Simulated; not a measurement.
**SiNi: a trial structure relaxed**

Aim: relax SiNi from this start, caesium chloride type (Pm-3m, No. 221), and see where it ends.

Computed with an electronic-structure code (DFT PBE, scalar-relativistic, plane waves, PAW, unless a step's input says otherwise).

1 further run of the same task is left out (it didn't finish).

### Step 1. The system as given

It takes space group Pm-3m (No. 221, cubic). Conventional cell: a = 2.869 Å, b = 2.869 Å, c = 2.869 Å, α = 90.00°, β = 90.00°, γ = 90.00°. Si (site symmetry m-3m) is surrounded by 8 Ni at 2.48 Å. Ni (site symmetry m-3m) is surrounded by 8 Si at 2.48 Å.

Structure file:

```
Si Ni
1.0
     2.86862    0.00000    0.00000
     0.00000    2.86862    0.00000
     0.00000    0.00000    2.86862
Si Ni
1 1
Direct
  0.00000 0.00000 0.00000
  0.50000 0.50000 0.50000
```

### Step 2. Probe: one point at the start

Input file input.yaml:

```yaml
crystal:
  lattice:
    - [2.8686228363, 0.0, 0.0]
    - [0.0, 2.8686228363, 0.0]
    - [0.0, 0.0, 2.8686228363]
  atoms:
    - { symbol: Si, position: [0.0, 0.0, 0.0] }
    - { symbol: Ni, position: [0.5, 0.5, 0.5], spin: 2.0 }
basis:
  ecutwfc: 420
kpoints:
  mp_grid: { grid: [6, 6, 6] }
hamiltonian:
  xc: pbe
scf:
  occupations: { method: gaussian, width: 0.1 }
  lower_state_search: "off"
output:
  forces: true
  stress: true
  eigenvalues: true
  populations: true
magnetization:
  spin_polarized: true
```

The run is started by

```bash
dft run input.yaml --threads 1 --pin off --max-ram 2560MiB --backend cpu --events-out ev --progress --plain --runs-dir out
```

Log, shortened:

```text
[...]
SCF converged after 12 iterations
Magnetization: -0.0000 μB (11.0000 up, 11.0000 down)
Absolute magnetization: 0.0000 μB (∫|ρ↑−ρ↓|, with the PAW one-centre terms)
Spin contamination: 0.0000 ħ² per cell (⟨S²⟩ above its minimum at these occupations)
Per-site moments (μB) at R_I (Å): [(-3.304736005148701e-6, 1.0247738531711872), (1.8229072598315454e-7, 1.0247738531711872)]
Free energy (F): -6476.036435 eV
[...]
E sigma→0 (E₀):  -6476.033830 eV
Entropy (-TS):   -0.005210 eV (-2.605 meV/atom)
Fermi energy:    15.928124 eV
[...]
--- Forces (eV/Å), atoms counted from 1 ---
  atom   1  Si     0.00000000     0.00000000     0.00000000
  atom   2  Ni     0.00000000    -0.00000000    -0.00000000
[...]
--- Stress (GPa, compression-positive) ---
       -2.724816       0.000000       0.000000
        0.000000      -2.724816      -0.000000
        0.000000       0.000000      -2.724816
  P = ⅓ Tr σ = -2.7248 GPa (-27.248 kbar)
--- Band table (eV; the first three rows and the last of 40) ---
  k-point 0 ↑: bands = ["-88.1952", "-48.5985", "-48.5985", "-48.5985", "1.9981", "11.8006", "11.8006", "13.5601", "13.5601", "13.5601", "18.1930", "18.1930", "18.1930", "22.5016", "22.5016", "25.3709"]
[...]
--- Löwdin populations: 2 sites ---
  site symbol       q [e]    m [muB]
     0     Si      4.2495    -0.0000
     1     Ni     17.4841     0.0000
  spilling = 0.012106 (of n_electrons = 22.000000)
```

It took 3.8 s on 1 thread of Arm Neoverse V2, shared host; peak memory 0.26 GiB.

Site by site:

| atom | Löwdin electrons |
| --- | --- |
| Si1 | 4.25 |
| Ni2 | 17.48 |

The Löwdin counts miss 0.27 of the 22 electrons, which the atomic orbitals do not span, so they are no charges.

The probe gives pressure -2.7 GPa, largest force 0.00 eV/Å, gap on this mesh none (metal). The gap decides the next run's mesh: 20×20×20 points.

### Step 3. Relaxing cell and atoms

Input file input.yaml:

```yaml
crystal:
  lattice:
    - [2.8686228363, 0.0, 0.0]
    - [0.0, 2.8686228363, 0.0]
    - [0.0, 0.0, 2.8686228363]
  atoms:
    - { symbol: Si, position: [0.0, 0.0, 0.0] }
    - { symbol: Ni, position: [0.5, 0.5, 0.5] }
basis:
  ecutwfc: 420
kpoints:
  mp_grid: { grid: [20, 20, 20] }
hamiltonian:
  xc: pbe
scf:
  occupations: { method: gaussian, width: 0.1 }
output:
  forces: true
  stress: true
  eigenvalues: true
relax:
  adjacent_minimum: "off"
  f_tol: 0.01
  max_steps: 80
  cell: { stress_tol: 0.05 }
```

The run is started by

```bash
dft run input.yaml --threads 1 --pin off --max-ram 2560MiB --backend cpu --events-out ev --progress --plain --runs-dir out
```

Log:

```text
Warning: RAYON_NUM_THREADS=1 ignored (pool sized by the plan → 1); use --threads N
Engine: dft, aarch64-unknown-linux-gnu
Pseudopotentials: kind: paw
Pseudopotential: Si, paw, valence charge 4, recommended cutoff 420 eV (normal), Si.paw
Pseudopotential: Ni, paw, valence charge 18, recommended cutoff 420 eV (normal), Ni.paw
Functional definition: PBE
  parameter kappa = 0.804
  parameter beta = 0.06672455060314922
  exchange = pbe_x(kappa = kappa, mu = beta*pi^2/3)
  correlation = pbe_c(beta = beta)
Crystal: 2 atoms, lattice volume = 23.606 Å³
Basis set: ecut = 420 eV, 461 PW (Γ), exchange–correlation on 40×40×40 points (8 copies of the dense FFT grid, shifted against one another)
Bands: 15, of which v1, the nominal top of the filled ones, is band 11 counted from 1 (10 counted from 0)
Symmetry: 48 space group operations
Space group: Pm-3m (ITA 221), of the structure as read, at distance tolerance 2.9e-5 Å
k-points: 286 of 8000
Non-local potential: Si, projectors of the file, l = 0: 2, l = 1: 2, l = 2: 2
Non-local potential: Ni, projectors of the file, l = 0: 3, l = 1: 2, l = 2: 3, l = 3: 1
PAW form: soft (Blöchl's): semilocal exchange-correlation on the pseudo side does not see the compensation charge
PAW one-centre angular grid: Si, 110 points (default); XC on 64 Gauss nodes
PAW one-centre angular grid: Ni, 590 points (default); XC on 64 Gauss nodes
Initial density: superposition of atomic densities (neutral atoms: chi_scale 0, normalization atom), corrected by the library's trained network
Initial wavefunctions: pseudopotential atomic-orbital guess
Functional: x = pbe(κ = 0.804, μ = 0.2195149727645171), c = pbe(β = 0.06672455060314922)
SCF iter   1: F=—  HF=-6476.071723 eV  |F-HF|=—  |Δ(HF+E_count)|=         —  Δρ=3.68e-3  dr2=2.22e-3  ethr=1.77e-3  ⟨swp⟩=4.7  Hψ=20373  notcnv=0
preconditioner: auto → none  [metal: Δε(μ)=0.010 eV  Ē_g=8.978 eV  σ=0.100 eV  W_gap=0.06  n_scr=6 (ndim 8)  ℏωp=28.6 eV  f_vac=0.000  D(μ)=0.67/eV (n_scr^D=6)  sad-step TF]
SCF iter   2: F=—  HF=-6476.071960 eV  |F-HF|=—  |Δ(HF+E_count)|=   2.37e-4  Δρ=2.30e-3  dr2=9.82e-4  ethr=1.01e-5  ⟨swp⟩=2.4  Hψ=9106  notcnv=0
SCF iter   3: F=—  HF=-6476.071930 eV  |F-HF|=—  |Δ(HF+E_count)|=   2.97e-5  Δρ=2.13e-4  dr2=1.06e-5  ethr=4.46e-6  ⟨swp⟩=1.3  Hψ=4695  notcnv=0  defer=4
SCF iter   4: F=—  HF=-6476.071936 eV  |F-HF|=—  |Δ(HF+E_count)|=   6.17e-6  Δρ=9.07e-5  dr2=1.23e-6  ethr=4.84e-8  ⟨swp⟩=2.2  Hψ=5981  notcnv=0  defer=4
iter 5 did not close the SCF: its close was put off for the readings that it lacked (scf_convergence_deferred on its scf_iter line)
SCF iter   5: F=-6476.071937 eV  HF=-6476.071937 eV  |F-HF|=3.50e-8  |Δ(HF+E_count)|=   2.24e-7  Δρ=1.54e-5  dr2=3.48e-8  ethr=5.58e-9  ⟨swp⟩=2.2  Hψ=6276  notcnv=0  defer=4
SCF iter   6: F=-6476.071937 eV  HF=-6476.071937 eV  |F-HF|=6.87e-10  |Δ(HF+E_count)|=   3.63e-9  Δρ=2.68e-6  dr2=1.08e-9  ethr=1.58e-10  ⟨swp⟩=2.5  Hψ=14151  notcnv=0
SCF 1 converged in 6 iterations: F = -6476.071937 eV  dr2 = 1.08e-9
relax step   1: F+E_penalty+E_count = -6476.07193654 eV  Δ(F+E_penalty+E_count) = +0.000e0 eV  max|allowed force component| = 1.384e-29 eV/Å  Δτ_max = 0.0000 Å  P = -5.177 GPa  Ω = 23.606 Å³  (6 SCF iters, dr2 threshold 1.00e-7 eV, accepted)
Crystal: 2 atoms, lattice volume = 23.182 Å³
Initial density: handed on by an earlier stage of this run
Initial wavefunctions: those handed on with the density
iter 1 solved again at ethr=2.71e-6 eV; its pass at ethr=3.10e-3 eV (dr2=5.96e-4 eV) is discarded
SCF iter   1: F=—  HF=-6476.082233 eV  |F-HF|=—  |Δ(HF+E_count)|=         —  Δρ=1.93e-3  dr2=5.07e-4  ethr=2.71e-6  ⟨swp⟩=1.1  Hψ=25903  notcnv=0
preconditioner: auto → none  [metal: Δε(μ)=0.033 eV  Ē_g=9.127 eV  σ=0.100 eV  W_gap=0.19  n_scr=6 (ndim 8)  ℏωp=28.9 eV  f_vac=0.000  D(μ)=0.61/eV (n_scr^D=0)]
SCF iter   2: F=—  HF=-6476.082119 eV  |F-HF|=—  |Δ(HF+E_count)|=   1.14e-4  Δρ=2.99e-4  dr2=1.44e-5  ethr=2.31e-6  ⟨swp⟩=2.4  Hψ=6327  notcnv=0
SCF iter   3: F=—  HF=-6476.082118 eV  |F-HF|=—  |Δ(HF+E_count)|=   9.21e-7  Δρ=9.52e-5  dr2=1.26e-6  ethr=6.55e-8  ⟨swp⟩=2.9  Hψ=7121  notcnv=0
iter 4 did not close the SCF: its close was put off for the readings that it lacked (scf_convergence_deferred on its scf_iter line)
SCF iter   4: F=-6476.082117 eV  HF=-6476.082117 eV  |F-HF|=1.25e-8  |Δ(HF+E_count)|=   1.03e-6  Δρ=1.47e-5  dr2=2.49e-8  ethr=5.74e-9  ⟨swp⟩=2.5  Hψ=6407  notcnv=0
iter 5 did not close the SCF: its close was put off for the readings that it lacked (scf_convergence_deferred on its scf_iter line)
SCF iter   5: F=-6476.082117 eV  HF=-6476.082117 eV  |F-HF|=3.27e-11  |Δ(HF+E_count)|=   1.11e-9  Δρ=9.43e-7  dr2=1.10e-10  ethr=1.13e-10  ⟨swp⟩=2.6  Hψ=6784  notcnv=0
SCF iter   6: F=-6476.082117 eV  HF=-6476.082117 eV  |F-HF|=0.00e0  |Δ(HF+E_count)|=  2.91e-11  Δρ=3.02e-8  dr2=7.68e-14  ethr=1.00e-12  ⟨swp⟩=1.5  Hψ=10170  notcnv=0
SCF 2 converged in 6 iterations: F = -6476.082117 eV  dr2 = 7.68e-14
relax step   2: F+E_penalty+E_count = -6476.08211692 eV  Δ(F+E_penalty+E_count) = -1.018e-2 eV  max|allowed force component| = 9.302e-30 eV/Å  Δτ_max = 0.0000 Å  P = -2.370 GPa  Ω = 23.182 Å³  energy of the carried Pulay correction = +1.198e-4 eV  (6 SCF iters, dr2 threshold 2.00e-7 eV, accepted)
Crystal: 2 atoms, lattice volume = 22.835 Å³
iter 1 solved again at ethr=1.89e-6 eV; its pass at ethr=3.10e-3 eV (dr2=4.16e-4 eV) is discarded
SCF iter   1: F=—  HF=-6476.084730 eV  |F-HF|=—  |Δ(HF+E_count)|=         —  Δρ=1.64e-3  dr2=3.66e-4  ethr=1.89e-6  ⟨swp⟩=1.2  Hψ=25869  notcnv=0
preconditioner: auto → none  [metal: Δε(μ)=0.052 eV  Ē_g=9.247 eV  σ=0.100 eV  W_gap=0.27  n_scr=6 (ndim 8)  ℏωp=29.1 eV  f_vac=0.000  D(μ)=0.60/eV (n_scr^D=0)]
SCF iter   2: F=—  HF=-6476.084649 eV  |F-HF|=—  |Δ(HF+E_count)|=   8.11e-5  Δρ=2.57e-4  dr2=1.05e-5  ethr=1.66e-6  ⟨swp⟩=2.3  Hψ=6261  notcnv=0
SCF iter   3: F=—  HF=-6476.084653 eV  |F-HF|=—  |Δ(HF+E_count)|=   4.00e-6  Δρ=7.99e-5  dr2=8.85e-7  ethr=4.77e-8  ⟨swp⟩=2.9  Hψ=7069  notcnv=0
iter 4 did not close the SCF: its close was put off for the readings that it lacked (scf_convergence_deferred on its scf_iter line)
SCF iter   4: F=-6476.084653 eV  HF=-6476.084653 eV  |F-HF|=7.80e-9  |Δ(HF+E_count)|=   7.11e-7  Δρ=1.29e-5  dr2=1.84e-8  ethr=4.02e-9  ⟨swp⟩=2.4  Hψ=6294  notcnv=0
iter 5 did not close the SCF: its close was put off for the readings that it lacked (scf_convergence_deferred on its scf_iter line)
SCF iter   5: F=-6476.084653 eV  HF=-6476.084653 eV  |F-HF|=1.91e-11  |Δ(HF+E_count)|=  4.09e-11  Δρ=8.40e-7  dr2=8.72e-11  ethr=8.36e-11  ⟨swp⟩=2.5  Hψ=6777  notcnv=0
SCF iter   6: F=-6476.084653 eV  HF=-6476.084653 eV  |F-HF|=9.09e-13  |Δ(HF+E_count)|=  2.36e-11  Δρ=2.79e-8  dr2=8.79e-14  ethr=1.00e-12  ⟨swp⟩=1.5  Hψ=10183  notcnv=0
SCF 3 converged in 6 iterations: F = -6476.084653 eV  dr2 = 8.79e-14
relax step   3: F+E_penalty+E_count = -6476.08465254 eV  Δ(F+E_penalty+E_count) = -2.536e-3 eV  max|allowed force component| = 4.339e-30 eV/Å  Δτ_max = 0.0000 Å  P = +0.151 GPa  Ω = 22.835 Å³  energy of the carried Pulay correction = +2.192e-4 eV  (6 SCF iters, dr2 threshold 2.00e-7 eV, accepted)
Crystal: 2 atoms, lattice volume = 22.856 Å³
iter 1 solved again at ethr=5.49e-9 eV; its pass at ethr=3.10e-3 eV (dr2=1.21e-6 eV) is discarded
SCF iter   1: F=—  HF=-6476.084647 eV  |F-HF|=—  |Δ(HF+E_count)|=         —  Δρ=9.76e-5  dr2=1.30e-6  ethr=5.49e-9  ⟨swp⟩=2.0  Hψ=24841  notcnv=0
preconditioner: auto → none  [metal: Δε(μ)=0.046 eV  Ē_g=9.242 eV  σ=0.100 eV  W_gap=0.24  n_scr=6 (ndim 8)  ℏωp=29.1 eV  f_vac=0.000  D(μ)=0.61/eV (n_scr^D=0)]
iter 2 did not close the SCF: its close was put off for the readings that it lacked (scf_convergence_deferred on its scf_iter line)
SCF iter   2: F=-6476.084656 eV  HF=-6476.084656 eV  |F-HF|=4.02e-8  |Δ(HF+E_count)|=   9.24e-6  Δρ=1.61e-5  dr2=4.16e-8  ethr=5.49e-9  ⟨swp⟩=2.6  Hψ=6447  notcnv=0
iter 3 did not close the SCF: its close was put off for the readings that it lacked (scf_convergence_deferred on its scf_iter line)
SCF iter   3: F=-6476.084656 eV  HF=-6476.084656 eV  |F-HF|=3.11e-9  |Δ(HF+E_count)|=   3.27e-8  Δρ=4.78e-6  dr2=3.21e-9  ethr=1.89e-10  ⟨swp⟩=2.9  Hψ=6864  notcnv=0
iter 4 did not close the SCF: its close was put off for the readings that it lacked (scf_convergence_deferred on its scf_iter line)
SCF iter   4: F=-6476.084656 eV  HF=-6476.084656 eV  |F-HF|=3.09e-11  |Δ(HF+E_count)|=   2.38e-9  Δρ=8.13e-7  dr2=7.51e-11  ethr=1.46e-11  ⟨swp⟩=2.4  Hψ=5940  notcnv=0
iter 5 did not close the SCF: its close was put off for the readings that it lacked (scf_convergence_deferred on its scf_iter line)
SCF iter   5: F=-6476.084656 eV  HF=-6476.084656 eV  |F-HF|=0.00e0  |Δ(HF+E_count)|=    0.00e0  Δρ=3.23e-8  dr2=1.70e-13  ethr=1.00e-12  ⟨swp⟩=1.0  Hψ=4342  notcnv=0
SCF iter   6: F=-6476.084656 eV  HF=-6476.084656 eV  |F-HF|=9.09e-13  |Δ(HF+E_count)|=  9.09e-13  Δρ=1.16e-8  dr2=1.90e-14  ethr=1.00e-12  ⟨swp⟩=1.4  Hψ=9836  notcnv=0
SCF 4 converged in 6 iterations: F = -6476.084656 eV  dr2 = 1.90e-14
relax step   4: F+E_penalty+E_count = -6476.08465604 eV  Δ(F+E_penalty+E_count) = -3.498e-6 eV  max|allowed force component| = 5.489e-30 eV/Å  Δτ_max = 0.0000 Å  P = -0.004 GPa  Ω = 22.856 Å³  energy of the carried Pulay correction = +2.133e-4 eV  (6 SCF iters, dr2 threshold 5.71e-8 eV, accepted)
Initial wavefunctions: pseudopotential atomic-orbital guess (no wavefunctions were taken with the density)
iter 1 solved again at ethr=1.45e-7 eV; its pass at ethr=3.10e-3 eV (dr2=3.19e-5 eV) is discarded
SCF iter   1: F=—  HF=-6476.084422 eV  |F-HF|=—  |Δ(HF+E_count)|=         —  Δρ=3.90e-5  dr2=6.21e-8  ethr=1.45e-7  ⟨swp⟩=3.2  Hψ=32510  notcnv=0
SCF iter   2: F=—  HF=-6476.084436 eV  |F-HF|=—  |Δ(HF+E_count)|=   1.38e-5  Δρ=3.19e-5  dr2=1.00e-7  ethr=2.82e-10  ⟨swp⟩=2.0  Hψ=7460  notcnv=0
SCF iter   3: F=—  HF=-6476.084436 eV  |F-HF|=—  |Δ(HF+E_count)|=   1.50e-8  Δρ=1.02e-5  dr2=1.19e-8  ethr=2.82e-10  ⟨swp⟩=2.7  Hψ=7151  notcnv=0
SCF iter   4: F=—  HF=-6476.084436 eV  |F-HF|=—  |Δ(HF+E_count)|=   2.47e-9  Δρ=1.39e-6  dr2=1.58e-10  ethr=5.40e-11  ⟨swp⟩=2.3  Hψ=6273  notcnv=0
iter 5 did not close the SCF: its close was put off for the readings that it lacked (scf_convergence_deferred on its scf_iter line)
SCF iter   5: F=-6476.084436 eV  HF=-6476.084436 eV  |F-HF|=9.09e-13  |Δ(HF+E_count)|=  1.46e-10  Δρ=1.39e-7  dr2=2.86e-12  ethr=1.00e-12  ⟨swp⟩=1.9  Hψ=6465  notcnv=0
SCF iter   6: F=-6476.084436 eV  HF=-6476.084436 eV  |F-HF|=9.09e-13  |Δ(HF+E_count)|=  1.82e-12  Δρ=1.87e-8  dr2=4.32e-14  ethr=1.00e-12  ⟨swp⟩=3.8  Hψ=16519  notcnv=0
SCF 5 converged in 6 iterations: F = -6476.084436 eV  dr2 = 4.32e-14
relax step   5: F+E_penalty+E_count = -6476.08443599 eV  Δ(F+E_penalty+E_count) = +2.200e-4 eV  max|allowed force component| = 6.147e-30 eV/Å  Δτ_max = 0.0000 Å  P = +0.003 GPa  Ω = 22.856 Å³  stress off target by 3.33e-3 GPa  SCF on the basis re-selected at this cell (its energy is not comparable with the rows above)  (6 SCF iters)
basis re-selected at this cell: Δ(F+E_penalty+E_count) = +2.200e-4 eV, ΔP = +0.007 GPa vs the last step (what re-selecting the basis moved, of the pressure what is left beyond the Pulay correction that the steps carried, after the strain that the cell walked since its last selection, with what the two solves' SCF thresholds leave and, on support functions, any second-order correction that the steps lacked; it is no measure of the basis error at this ecutwfc). This SCF's stress stands 3.33e-3 GPa from its target on what of the cell is left free (relax.cell.stress_tol is 5.00e-2 GPa) and its largest allowed force component is 6.15e-30 eV/Å (relax.f_tol is 1.00e-2 eV/Å): within both
SCF converged after 6 iterations
Free energy (F): -6476.084436 eV
Harris-Foulkes:  -6476.084436 eV  (|F-HF|=9.09e-13)
Internal energy: -6476.081403 eV  (E = F + TS)
E sigma→0 (E₀):  -6476.082919 eV
Entropy (-TS):   -0.003033 eV (-1.517 meV/atom)
Fermi energy:    16.458083 eV
--- Per-component energies (eV) ---
  E_band       = -294.053932
  E_kinetic    = 328.632003
  E_local      = -4286.064017  (includes V_loc(G=0)·N_el)
  E_nonlocal   = 662.621234
  E_hartree    = 1846.375503
  E_xc         = -142.115768
  E_vxc        = -159.045878  (∫ρ·V_xc dr)
  E_paw        = -2145.144418  (= ΣΔE_a)
  E_vpaw       = -532.948709  (= ΣTr[D̂ρ^β])
  E_aug_tail   = 0.000445  (compensation charges beyond the density's cutoff)
  E_ewald      = -2740.386384
  E_smearing   = -0.003033  (= −TS)
  E_closure    = 0.000000  (closes the sum)
  Σ components = -6476.084436   (vs F -6476.084436, Δ=0.00e0)
--- Forces (eV/Å), atoms counted from 1 ---
  atom   1  Si    -0.00000000     0.00000000     0.00000000
  atom   2  Ni    -0.00000000     0.00000000    -0.00000000
  max |Σ_I F_I| component: 1.30e-29 eV/Å
--- Stress (GPa, compression-positive) ---
        0.003334      -0.000000      -0.000000
       -0.000000       0.003334       0.000000
       -0.000000       0.000000       0.003334
  P = ⅓ Tr σ = 0.0033 GPa (0.033 kbar)
--- Band table (eV; the first three rows and the last of 286) ---
  k-point 0: bands = ["-87.6121", "-48.0155", "-48.0155", "-48.0155", "2.3241", "12.2812", "12.2812", "14.1416", "14.1416", "14.1416", "18.8767", "18.8767", "18.8767", "23.1821", "23.1821"]
  k-point 1: bands = ["-87.6120", "-48.0162", "-48.0154", "-48.0154", "2.3700", "12.2610", "12.2945", "14.1093", "14.1093", "14.1443", "18.4994", "18.9496", "18.9496", "23.1778", "23.5183"]
  k-point 2: bands = ["-87.6119", "-48.0182", "-48.0153", "-48.0153", "2.5074", "12.1868", "12.3333", "14.0196", "14.0196", "14.1522", "17.6658", "19.1618", "19.1618", "23.1650", "24.1819"]
  k-point 285: bands = ["-87.6067", "-48.0381", "-48.0381", "-48.0381", "10.5245", "10.5245", "10.5245", "14.1882", "14.7965", "14.7965", "17.2572", "17.2572", "17.2572", "18.7470", "18.7470"]
--- Relaxed structure (4 steps of the walk, 4 accepted, 1 SCFs on fresh bases) ---
  F+E_penalty+E_count = -6476.08443599 eV   max|allowed force component| = 6.147e-30 eV/Å   (the final SCF, on the basis selected at the relaxed cell)
  cell:  # Å, volume = 22.8557 Å³
    - [2.8379063693794238, 5.73766629265364e-34, -3.209883240645393e-34]
    - [3.1697597001373255e-34, 2.8379063693794238, 0.0]
    - [-6.419766481290786e-35, -3.209883240645393e-35, 2.8379063693794238]
  atoms:
    - { symbol: Si, position: [-2.2728938953019598e-36, -8.741899598347524e-38, 8.741899597329832e-38] }
    - { symbol: Ni, position: [0.5, 0.5, 0.5] }
```

It took 31 s on 1 thread of Arm Neoverse V2, shared host; peak memory 0.39 GiB.

The steps of the relaxation:

| step | energy from step 1 (eV/cell) | largest force component (eV/Å) | pressure (GPa) | volume (Å³) |
| --- | --- | --- | --- | --- |
| 1 | 0.0000 | 0.0000 | -5.18 | 23.61 |
| 2 | -0.0102 | 0.0000 | -2.37 | 23.18 |
| 3 | -0.0127 | 0.0000 | 0.15 | 22.84 |
| 4 | -0.0127 | 0.0000 | 0.00 | 22.86 |
| 5 | -0.0125 | 0.0000 | 0.00 | 22.86 |

Step 1 is the start. Step 5 repeats the geometry before it on a plane-wave basis chosen anew for that cell, so its energy need not be comparable with the rows above.

|  | before | after | change |
| --- | --- | --- | --- |
| a (Å) | 2.869 | 2.838 | -1.1 % |
| b (Å) | 2.869 | 2.838 | -1.1 % |
| c (Å) | 2.869 | 2.838 | -1.1 % |
| volume (Å³/atom) | 11.80 | 11.43 | -3.2 % |
| shortest distance (Å) | 2.484 | 2.458 | -1.1 % |
| space group (0.01 Å) | Pm-3m | Pm-3m | same |

The run keeps the 48 symmetry operations of the start, so it could not have lowered the symmetry.

### Step 4. Results

Formation energies count from the elements, computed with the same settings in runs not shown here.

| quantity | value |
| --- | --- |
| cell | a = 2.838 Å, b = 2.838 Å, c = 2.838 Å, α = 90.00°, β = 90.00°, γ = 90.00° |
| space group | Pm-3m (No. 221) |
| volume | 11.43 Å³/atom |
| gap on the mesh | none (metal) |
| formation energy from the elements | -0.276 eV/atom |

In words: The space group stayed Pm-3m, and from the first guess the volume went from 11.80 to 11.43 Å³/atom. With -0.28 eV/atom it lies under the elements, which doesn't yet make it stable against other compounds of them. A spin-polarised run here lost its starting moments, which speaks against magnetism, though one start doesn't rule it out.
